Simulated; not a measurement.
A relaxed cell of SrMnO2 is given with its symmetry left out. The cell was found from a structure generator's guess, not taken from experiment.

Level of theory: DFT PBE, scalar-relativistic, plane waves, PAW. Cutoff 420 eV, Γ-centred mesh, Gaussian smearing, collinear spin.

```cif
data_structure
_symmetry_space_group_name_H-M 'P 1'
_symmetry_Int_Tables_number 1
_cell_length_a 5.8208
_cell_length_b 5.8208
_cell_length_c 5.8208
_cell_angle_alpha 34.350
_cell_angle_beta 34.350
_cell_angle_gamma 34.350
_cell_volume 56.00
loop_
_atom_site_label
_atom_site_type_symbol
_atom_site_fract_x
_atom_site_fract_y
_atom_site_fract_z
_atom_site_occupancy
Sr1 Sr 0.50000 0.50000 0.50000 1
Mn1 Mn 0.00000 0.00000 0.00000 1
O1 O 0.26017 0.26017 0.26017 1
O2 O 0.73983 0.73983 0.73983 1
```

Formation energies are uncorrected and refer to the elements' standard structures at the same level (O₂ as a molecule).

(1) What space group does it have?

(2) What is its formation energy per atom?

(3) Is it a metal?

(4) Which magnetic moments does it keep?

## Answers

(1) R-3m (No. 166), with Sr and Mn ordered on rock salt sites. Conventional cell: a = 3.438 Å, c = 16.416 Å. Around Sr lie 6 O at 2.51 Å and 6 Mn at 3.38 Å; around Mn lie 6 O at 2.32 Å and 6 Sr at 3.38 Å; O has 3 Mn at 2.32 Å and 3 Sr at 2.51 Å.

(2) −1.868 eV/atom. It lies below the elements, which doesn't yet make it stable against other compounds or structures.

(3) No, the gap on the 12×12×12 mesh is 0.64 eV.

(4) 1.25 μB per atom net, the space between the atoms included; by site: Mn 4.2; O 0.1 (×2) μB.

The last run used collinear spin, a 12×12×12 mesh for its 4-atom cell and Gaussian smearing of 0.02 eV. Kohn–Sham gaps at this level usually fall short of measured ones. No Hubbard U is applied to the 3d shell of Mn. The magnetic state reached may not be the lowest. Symmetry constrained the relaxation, so the result can be a saddle point.

Wall time of the runs with 4 atoms in the input, where recorded: PBE single point, 10 s; PBE cell relaxation (2 runs), 84 s to 2.3 min each. They ran on one thread of Arm Neoverse N1. Launch command: `dft run input.yaml --threads 1 --pin off --max-ram 2560MiB --backend cpu --events-out ev --progress --plain --runs-dir out`. This isn't a like-for-like benchmark. The hosts were shared, and the program was a development build.
